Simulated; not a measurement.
# Thickness series of a Cd/MgO/TiB2 junction, part 4 of 6

Aim: the conductance of Cd/MgO/TiB2 junctions as the barrier thickens. The lower electrode is Cd hcp(0001), the upper one TiB2 AlB2(0001); the barrier is MgO rock salt(111) (Mg and O faces). In the first transport cell, after relaxation, the nearest pair of electrode and barrier is Cd–Mg at 3.07 Å, at a slant, at the lower face and Ti–O at 1.86 Å, along the normal, at the upper one. All share a net of side 3.005 Å, which strains the lower electrode by -0.8 %, the upper one by -0.8 % and the barrier by +0.0 %, against typed lattice constants near PBE's. The first steps treat the bulk electrodes alone.

PBE DFT, plane waves, PAW files (the session's first sound run).

So far, transmission at the Fermi level (a spin, zone mean): step 5 (transmission over a wide range of energy) 5.2e-5. Also channels of the lower lead: step 5 0.559.

### 6. Conductance on a fine mesh, atomic planes in the barrier 4, gap between the electrodes 7.91 Å

Level of this step: PBE DFT, plane waves, PAW files; ballistic transmission by layer matching between semi-infinite leads.

System of this step: Cd/MgO/TiB2. The cell holds 37 atoms: 11 Cd, 2 Mg, 2 O, 8 Ti and 14 B. Cell: a = 3.005 Å, b = 3.005 Å, c = 73.808 Å, α = 90.0°, β = 90.0°, γ = 120.0°. Regions: left electrode, 11 atoms (11 Cd); barrier, 4 atoms (2 Mg and 2 O); right electrode, 22 atoms (8 Ti and 14 B). Vacuum lies along c.

The conductance needs T(E) within ten thermal energies of the Fermi level, on steps under 1.5 kT, and a finer mesh (30×30), since the current can rest on few wavevectors.

Input file input.yaml:

```yaml
crystal:
  lattice:
    - [3.005, 0.0, 0.0]
    - [-1.5025, 2.6024063384, 0.0]
    - [0.0, 0.0, 73.8080193963]
  atoms:
    - { symbol: Cd, position: [0.33333333, 0.66666667, 0.0948406428] }
    - { symbol: Cd, position: [0.0, 0.0, 0.1346479032] }
    - { symbol: Cd, position: [0.33333333, 0.66666667, 0.1744551637] }
    - { symbol: Cd, position: [0.0, 0.0, 0.2142624242] }
    - { symbol: Cd, position: [0.33333333, 0.66666667, 0.2540696847] }
    - { symbol: Cd, position: [0.0, 0.0, 0.2938769452] }
    - { symbol: Cd, position: [0.33333333, 0.66666667, 0.3336842057] }
    - { symbol: Cd, position: [0.0, 0.0, 0.3734914662] }
    - { symbol: Cd, position: [0.33333333, 0.66666667, 0.4132987267] }
    - { symbol: Cd, position: [0.0, 0.0, 0.4531059872] }
    - { symbol: Cd, position: [0.33333333, 0.66666667, 0.4910674642] }
    - { symbol: Mg, position: [0.66666667, 0.33333333, 0.5253208077] }
    - { symbol: O, position: [0.0, 0.0, 0.5410931132] }
    - { symbol: Mg, position: [0.33333333, 0.66666667, 0.5589541931] }
    - { symbol: O, position: [0.66666667, 0.33333333, 0.5731487829] }
    - { symbol: Ti, position: [0.66666667, 0.33333333, 0.5982974252] }
    - { symbol: B, position: [0.0, 0.0, 0.6200036064] }
    - { symbol: B, position: [0.33333333, 0.66666667, 0.6200036064] }
    - { symbol: Ti, position: [0.66666667, 0.33333333, 0.6419386642] }
    - { symbol: B, position: [0.0, 0.0, 0.6638737219] }
    - { symbol: B, position: [0.33333333, 0.66666667, 0.6638737219] }
    - { symbol: Ti, position: [0.66666667, 0.33333333, 0.6858087797] }
    - { symbol: B, position: [0.0, 0.0, 0.7077438374] }
    - { symbol: B, position: [0.33333333, 0.66666667, 0.7077438374] }
    - { symbol: Ti, position: [0.66666667, 0.33333333, 0.7296788952] }
    - { symbol: B, position: [0.0, 0.0, 0.7516139529] }
    - { symbol: B, position: [0.33333333, 0.66666667, 0.7516139529] }
    - { symbol: Ti, position: [0.66666667, 0.33333333, 0.7735490107] }
    - { symbol: B, position: [0.0, 0.0, 0.7954840685] }
    - { symbol: B, position: [0.33333333, 0.66666667, 0.7954840685] }
    - { symbol: Ti, position: [0.66666667, 0.33333333, 0.8174191262] }
    - { symbol: B, position: [0.0, 0.0, 0.839354184] }
    - { symbol: B, position: [0.33333333, 0.66666667, 0.839354184] }
    - { symbol: Ti, position: [0.66666667, 0.33333333, 0.8612892417] }
    - { symbol: B, position: [0.0, 0.0, 0.8832242995] }
    - { symbol: B, position: [0.33333333, 0.66666667, 0.8832242995] }
    - { symbol: Ti, position: [0.66666667, 0.33333333, 0.9051593572] }
kpoints:
  mp_grid: { grid: [12, 12, 1] }
scf:
  occupations: { method: fermi_dirac, width: 0.1 }
  max_iter: 150
hamiltonian:
  xc: pbe
output:
  transmission:
    kmesh: [30, 30]
    e_range: [-0.26, 0.27]
    de: 0.0375
    leads: [[4, 6], [25, 28]]
```

The run is started by

```
> dft run input.yaml --threads 4 --pin off --max-ram 10240MiB --backend cpu --events-out ev --progress --plain --runs-dir out
```

Numbers of over 12 decimals in the logs are rounded to 6 here.

What it wrote:

```text
[...]
Crystal: 37 atoms, lattice volume = 577.196 Å³
Basis set: ecut = 420 eV, 10903 PW (Γ)
Bands: 234, of which v1, the nominal top of the filled ones, is band 195 counted from 1 (194 counted from 0)
Symmetry: 6 space group operations
[...]
k-points: 19 of 144 (time reversal used)
[...]
SCF iter   1: F=—  HF=-117990.203012 eV  |F-HF|=—  |Δ(HF+E_count)|=         —  Δρ=2.38e-2  dr2=1.18e3  ethr=1.77e-3  ⟨swp⟩=7.8  Hψ=18296  notcnv=0  defer=18
[...]
SCF iter  10: F=-117987.648872 eV  HF=-117987.648872 eV  |F-HF|=8.48e-9  |Δ(HF+E_count)|=   5.83e-8  Δρ=1.50e-6  dr2=2.23e-8  ethr=2.56e-11  ⟨swp⟩=15.0  Hψ=16937  notcnv=0
SCF 1 converged in 10 iterations: F = -117987.648872 eV  dr2 = 2.23e-8
[...]
transmission: 525 of 5187 steps passed
transmission: 1038 of 5187 steps passed
[...]
transmission: 5187 of 5187 steps passed
SCF converged after 10 iterations
Free energy (F): -117987.648872 eV
[...]
Internal energy: -117987.349556 eV  (E = F + TS)
E sigma→0 (E₀):  -117987.499214 eV
Entropy (-TS):   -0.299316 eV (-8.090 meV/atom)
Fermi energy:    11.226061 eV
[...]
--- Band table (eV; the first three rows and the last of 19) ---
  k-point 0: bands = [... 191 lower, 10.4763, 10.8658, 11.0285, 11.1231, 11.1750, 11.1750, 11.3437, 11.3437, ... 35 higher]
  k-point 1: bands = [... 191 lower, 10.2401, 10.7316, 10.9476, 11.1916, 11.2081, 11.2720, 11.3237, 11.4921, ... 35 higher]
  k-point 2: bands = [... 191 lower, 10.4192, 10.6119, 10.6426, 10.6831, 10.6872, 10.7636, 11.0645, 11.4680, ... 35 higher]
  k-point 18: bands = [... 191 lower, 11.5963, 11.6779, 11.7308, 11.8183, 11.8195, 11.9801, 12.0101, 12.1124, ... 35 higher]
--- Transmission ---
  basis      : 61 plane waves across, 57 finite elements along
  points     : 91, standing for a mesh of 30 x 30
  filling    : by the input's occupations and mesh, since the crystals that have channels conduct as metals do. If one of these is a semiconductor, that mesh has misplaced its level
[...]
filled         : 108.8 meV over the level at which it is neutral
    channels       : 5.944444e-1 a spin
    conductance    : 5.7902e14 S/m² at 300 K; may be off by some 0.0 % by where its bands' edges are placed, 8.5 % from the k-mesh, 3.5 % from the distance to neutral
    slowest decay  : 0.0160 /Å at (0.4667, 0.0667)
[...]
filled         : 55.6 meV under the level at which it is neutral
    channels       : 2.900000e-1 a spin
[...]
slowest decay  : 0.0415 /Å at (0.1333, 0.1000)
  junction   : crystal 0 to crystal 1, 20.22 to 55.36 Å
    transmission   : 5.786395e-4 a spin
    conductance    : 6.1273e11 S/m² at 300 K (6.5703e11 on every other point, 6.2091e11 on every other energy)
    error estimate : 1.3 % from the energy spacing and 3.2 % from band edges of the leads and from resonances (wavevectors taken as independent; lower de), 56.0 % from the k-mesh, 109.6 % from the steps of its leads' Hamiltonians or their offsets (lay more layers), 10.3 % from the distance to neutral
    resistance     : 1.6293e0 Ω µm² beyond half of each lead's own
```

The job ended after 3.4 min (4 threads of Arm Neoverse V1, shared host; peak memory 3.9 GiB).

Numbers from this step:

```yaml
free_energy: -117987.6489 eV
fermi_energy: 11.23 eV
transmission_at_the_fermi_level_a_spin_zone_mean: 5.79e-4
channels_of_the_lower_lead: 0.5944
channels_of_the_upper_lead: 0.29
potential_step_in_the_lower_lead: 76.2 meV
ballistic_conductance_of_the_lower_lead: 5.79e14 S/m²
potential_step_in_the_upper_lead: 21.9 meV
ballistic_conductance_of_the_upper_lead: 2.64e14 S/m²
junction_conductance: 6.13e11 S/m²
error_estimates_by_source_in_the_log_s_order: 1.3, 3.2, 56, 109.6, 10.3 %
resistance_area_product_beyond_the_leads: 1.629 Ω um²
```

One spin. The transmission, zone mean by energy, zero at the Fermi level:

```csv
energy (eV),"transmission, zone mean"
-0.260,6.8e-4
-0.223,6.6e-4
-0.185,6.5e-4
-0.147,6.2e-4
-0.110,5.4e-4
-0.072,0.00125
-0.035,4.8e-4
0.003,5.8e-4
0.040,5.9e-4
0.077,6.7e-4
0.115,7.2e-4
0.152,8.9e-4
0.190,9.8e-4
0.228,0.00113
0.265,0.00128
```

One spin. Open channels, zone mean against energy, zero at the Fermi level:

```csv
energy (eV),lower lead,upper lead
-0.260,0.628,0.214
-0.223,0.641,0.174
-0.185,0.621,0.188
-0.147,0.621,0.201
-0.110,0.601,0.188
-0.072,0.588,0.15
-0.035,0.568,0.25
0.003,0.594,0.29
0.040,0.581,0.29
0.077,0.568,0.343
0.115,0.626,0.357
0.152,0.639,0.43
0.190,0.666,0.443
0.228,0.706,0.483
0.265,0.706,0.503
```

Transmission over k1 and k2. At 0.0025 eV from the Fermi level.

Values in units of 1e-3, 12 rows by 16 columns, each cell a mean:
```
0.0 0.0 0.0 0.0 0.0 0.0 0.0 0.0 0.0 0.0 0.0 0.4 0.0 0.4 0.0 0.0
0.2 0.0 0.0 0.0 0.0 3.3 0.0 0.0 0.0 0.0 0.1 0.4 0.0 0.0 0.0 0.4
0.2 0.0 0.0 0.0 0.0 4.0 4.4 0.0 0.0 0.0 0.0 0.2 0.0 0.0 0.0 0.0
0.4 0.0 2.1 3.7 0.0 0.0 2.5 0.0 0.0 0.0 4.6 1.2 0.1 0.7 0.0 0.4
0.0 0.0 0.0 4.2 2.6 1.7 0.9 2.0 0.5 2.4 5.6 0.9 0.0 0.0 0.0 0.0
0.0 0.0 0.0 0.0 0.0 0.1 1.3 1.0 0.8 1.4 0.0 0.0 0.0 0.0 0.0 0.0
0.0 0.0 0.0 0.0 0.0 0.0 1.4 2.0 1.0 1.6 1.2 1.2 0.0 0.0 0.0 0.0
0.2 0.0 0.1 0.1 0.0 7.3 5.7 0.0 0.3 1.3 0.0 1.2 5.3 6.4 0.0 0.0
0.5 0.0 0.2 0.4 0.0 0.0 0.0 0.0 0.0 1.8 2.3 0.0 0.0 0.0 0.0 0.0
0.8 0.0 0.0 0.0 0.2 0.6 0.0 0.0 0.0 0.0 7.8 2.2 0.0 0.0 0.0 0.0
0.0 0.0 0.0 0.0 0.0 0.0 0.0 0.0 0.0 0.0 0.0 0.0 0.0 0.0 0.0 0.0
0.0 0.0 0.3 0.4 0.2 0.6 0.0 0.0 0.0 0.0 0.1 0.3 0.1 0.4 0.0 0.0
```
Columns: k1 (b1) from -0.5 to 0.467; rows upwards: k2 (b2) from -0.5 to 0.467.

G = 6.1e11 S/m² (1/G = 1.63 Ω µm²). The largest error estimate is 110 %, from the leads' potential steps. In the worse lead the potential repeats within 76 meV, which the program flags as too much for a lead, so G carries that doubt. By hand, Landauer's formula with T at one energy: G = (e²/h) ΣT / A = 3.874e-5 S × 0.00116 / 7.820 Å² = 5.7e11 S/m², with T summed over both spins. The printed value averages T over the Fermi window and is 1.1 times this.

### 7. Conductance on a fine mesh, 39 atoms

System of this step: Cd/MgO/TiB2. The cell holds 39 atoms: 11 Cd, 3 Mg, 3 O, 8 Ti and 14 B. Cell: a = 3.005 Å, b = 3.005 Å, c = 76.273 Å, α = 90.0°, β = 90.0°, γ = 120.0°. Regions: left electrode, 11 atoms (11 Cd); barrier, 6 atoms (3 Mg and 3 O); right electrode, 22 atoms (8 Ti and 14 B). Vacuum lies along c.

Barrier layers are added or taken out in the middle, and the relaxed faces stay.

Input file input.yaml:

```yaml
crystal:
  lattice:
    - [3.005, 0.0, 0.0]
    - [-1.5025, 2.6024063384, 0.0]
    - [0.0, 0.0, 76.2733670626]
  atoms:
    - { symbol: Cd, position: [0.33333333, 0.66666667, 0.0917751539] }
    - { symbol: Cd, position: [0.0, 0.0, 0.1302957433] }
    - { symbol: Cd, position: [0.33333333, 0.66666667, 0.1688163327] }
    - { symbol: Cd, position: [0.0, 0.0, 0.2073369221] }
    - { symbol: Cd, position: [0.33333333, 0.66666667, 0.2458575115] }
    - { symbol: Cd, position: [0.0, 0.0, 0.2843781009] }
    - { symbol: Cd, position: [0.33333333, 0.66666667, 0.3228986903] }
    - { symbol: Cd, position: [0.0, 0.0, 0.3614192797] }
    - { symbol: Cd, position: [0.33333333, 0.66666667, 0.3999398691] }
    - { symbol: Cd, position: [0.0, 0.0, 0.4384604585] }
    - { symbol: Cd, position: [0.33333333, 0.66666667, 0.4751949247] }
    - { symbol: Mg, position: [0.66666667, 0.33333333, 0.5083411138] }
    - { symbol: O, position: [0.0, 0.0, 0.5236036185] }
    - { symbol: Mg, position: [0.33333333, 0.66666667, 0.5408873833] }
    - { symbol: O, position: [0.66666667, 0.33333333, 0.5558653156] }
    - { symbol: Mg, position: [0.0, 0.0, 0.5732099064] }
    - { symbol: O, position: [0.33333333, 0.66666667, 0.5869456912] }
    - { symbol: Ti, position: [0.33333333, 0.66666667, 0.611281466] }
    - { symbol: B, position: [0.66666667, 0.33333333, 0.6322860486] }
    - { symbol: B, position: [0.0, 0.0, 0.6322860486] }
    - { symbol: Ti, position: [0.33333333, 0.66666667, 0.6535121099] }
    - { symbol: B, position: [0.66666667, 0.33333333, 0.6747381713] }
    - { symbol: B, position: [0.0, 0.0, 0.6747381713] }
    - { symbol: Ti, position: [0.33333333, 0.66666667, 0.6959642326] }
    - { symbol: B, position: [0.66666667, 0.33333333, 0.717190294] }
    - { symbol: B, position: [0.0, 0.0, 0.717190294] }
    - { symbol: Ti, position: [0.33333333, 0.66666667, 0.7384163553] }
    - { symbol: B, position: [0.66666667, 0.33333333, 0.7596424167] }
    - { symbol: B, position: [0.0, 0.0, 0.7596424167] }
    - { symbol: Ti, position: [0.33333333, 0.66666667, 0.780868478] }
    - { symbol: B, position: [0.66666667, 0.33333333, 0.8020945394] }
    - { symbol: B, position: [0.0, 0.0, 0.8020945394] }
    - { symbol: Ti, position: [0.33333333, 0.66666667, 0.8233206007] }
    - { symbol: B, position: [0.66666667, 0.33333333, 0.8445466621] }
    - { symbol: B, position: [0.0, 0.0, 0.8445466621] }
    - { symbol: Ti, position: [0.33333333, 0.66666667, 0.8657727234] }
    - { symbol: B, position: [0.66666667, 0.33333333, 0.8869987848] }
    - { symbol: B, position: [0.0, 0.0, 0.8869987848] }
    - { symbol: Ti, position: [0.33333333, 0.66666667, 0.9082248461] }
kpoints:
  mp_grid: { grid: [12, 12, 1] }
scf:
  occupations: { method: fermi_dirac, width: 0.1 }
  max_iter: 150
hamiltonian:
  xc: pbe
output:
  transmission:
    kmesh: [30, 30]
    e_range: [-0.26, 0.27]
    de: 0.0375
    leads: [[4, 6], [27, 30]]
```

What it wrote:

```text
[...]
Crystal: 39 atoms, lattice volume = 596.475 Å³
Basis set: ecut = 420 eV, 11307 PW (Γ)
Bands: 244, of which v1, the nominal top of the filled ones, is band 203 counted from 1 (202 counted from 0)
Symmetry: 6 space group operations
[...]
k-points: 19 of 144 (time reversal used)
[...]
SCF iter   1: F=—  HF=-120484.612633 eV  |F-HF|=—  |Δ(HF+E_count)|=         —  Δρ=2.59e-2  dr2=1.44e3  ethr=1.77e-3  ⟨swp⟩=7.8  Hψ=18834  notcnv=0  defer=33
[...]
SCF iter  11: F=-120481.757165 eV  HF=-120481.757165 eV  |F-HF|=2.99e-8  |Δ(HF+E_count)|=  2.91e-11  Δρ=1.34e-6  dr2=5.48e-8  ethr=2.46e-11  ⟨swp⟩=16.1  Hψ=17415  notcnv=0
SCF 1 converged in 11 iterations: F = -120481.757165 eV  dr2 = 5.48e-8
[...]
transmission: 552 of 5460 steps passed
transmission: 1092 of 5460 steps passed
[...]
transmission: 5460 of 5460 steps passed
SCF converged after 11 iterations
Free energy (F): -120481.757165 eV
[...]
Internal energy: -120481.458832 eV  (E = F + TS)
E sigma→0 (E₀):  -120481.607999 eV
Entropy (-TS):   -0.298332 eV (-7.650 meV/atom)
Fermi energy:    11.220447 eV
[...]
--- Band table (eV; the first three rows and the last of 19) ---
  k-point 0: bands = [... 199 lower, 10.4700, 10.8607, 11.0064, 11.1181, 11.1688, 11.1688, 11.3377, 11.3377, ... 37 higher]
  k-point 1: bands = [... 199 lower, 10.2297, 10.7265, 10.9423, 11.1854, 11.1889, 11.2652, 11.3172, 11.4864, ... 37 higher]
  k-point 2: bands = [... 199 lower, 10.4141, 10.6064, 10.6358, 10.6769, 10.6812, 10.7507, 11.0588, 11.4711, ... 37 higher]
  k-point 18: bands = [... 199 lower, 11.5829, 11.6681, 11.7214, 11.8101, 11.8133, 11.9704, 12.0036, 12.1039, ... 37 higher]
--- Transmission ---
  basis      : 61 plane waves across, 60 finite elements along
  points     : 91, standing for a mesh of 30 x 30
[...]
filled         : 108.9 meV over the level at which it is neutral
    channels       : 5.944444e-1 a spin
[...]
slowest decay  : 0.0158 /Å at (0.4667, 0.0667)
[...]
filled         : 55.2 meV under the level at which it is neutral
    channels       : 2.900000e-1 a spin
[...]
slowest decay  : 0.0414 /Å at (0.1333, 0.1000)
  junction   : crystal 0 to crystal 1, 20.22 to 57.83 Å
    transmission   : 4.681255e-5 a spin
[...]
resistance     : 2.1312e1 Ω µm² beyond half of each lead's own
```

Wall time 4.3 min (4 threads); peak memory 4.1 GiB.

Numbers from this step:

```yaml
free_energy: -120481.7572 eV
fermi_energy: 11.22 eV
transmission_at_the_fermi_level_a_spin_zone_mean: 4.68e-5
potential_step_in_the_lower_lead: 76.6 meV
potential_step_in_the_upper_lead: 22.1 meV
junction_conductance: 4.69e10 S/m²
error_estimates_by_source_in_the_log_s_order: 2.9, 0, 50.6, 84.7, 26.6 %
resistance_area_product_beyond_the_leads: 21.31 Ω um²
```

One spin. Transmission, zone mean against energy, zero at the Fermi level:

```csv
energy (eV),"transmission, zone mean"
-0.260,7.8e-5
-0.223,7.5e-5
-0.185,7.3e-5
-0.147,6.9e-5
-0.110,5.7e-5
-0.072,7.3e-5
-0.035,4.5e-5
0.003,4.7e-5
0.040,4.4e-5
0.077,5.0e-5
0.115,5.3e-5
0.152,5.5e-5
0.190,5.8e-5
0.228,6.8e-5
0.265,8.0e-5
```

One spin. The open channels, zone mean by energy, zero at the Fermi level:

```csv
energy (eV),lower lead,upper lead
-0.260,0.628,0.214
-0.223,0.641,0.174
-0.185,0.621,0.188
-0.147,0.621,0.201
-0.110,0.601,0.188
-0.072,0.588,0.15
-0.035,0.568,0.25
0.003,0.594,0.29
0.040,0.581,0.29
0.077,0.568,0.343
0.115,0.639,0.357
0.152,0.639,0.43
0.190,0.666,0.443
0.228,0.706,0.483
0.265,0.706,0.503
```

Transmission over k1 and k2. At 0.0025 eV from the Fermi level.

Ten even steps from '_' (0.00 × 1e-4) to '@' (9.12 × 1e-4), each cell a mean:
```
__________________________________________..______..________
____________________________________________________________
____________________________________________________________
::__________________--..________________..::______________..
____________________..##____________________________________
______________________....__________________________________
::________....__________%%____________....______....______..
____________--**__________**__________##--__________________
__________________@@__....++==......@@______________________
______________________==++--::::==##________________________
________________________::--....::==________________________
__________________________**==::::--++::____________________
________________________##==::::====--==__##________________
____________________--**::______..##______::__**--__________
::________::________..::____________==__________::..________
____________________________________++______________________
______________________________________##____________________
::________________::__________________::--__________________
____________________________________________________________
____________________________________________________________
____________________________________________________________
__________::..____::..__________________....____....________
```
Columns: k1 (b1) from -0.5 to 0.467; rows upwards: k2 (b2) from -0.5 to 0.467.

G = 4.7e10 S/m² (1/G = 21.3 Ω µm²), 0.077 times the step before of this kind. The largest error estimate is 85 %, from the leads' potential steps. In the worse lead the potential repeats within 77 meV, which the program flags as too much for a lead, so G carries that doubt.

(Continued in part 5 of 6.)

[Logs are printed without paths, hosts, clocks, repeated set-up lines and the standing remarks that a program may print on its own settings, such as how far it seeks lower states.]

[Hosts, paths, dates, database ids (printed as entryN), source tags and the programs' standing remarks are cut or masked in the printed files.]
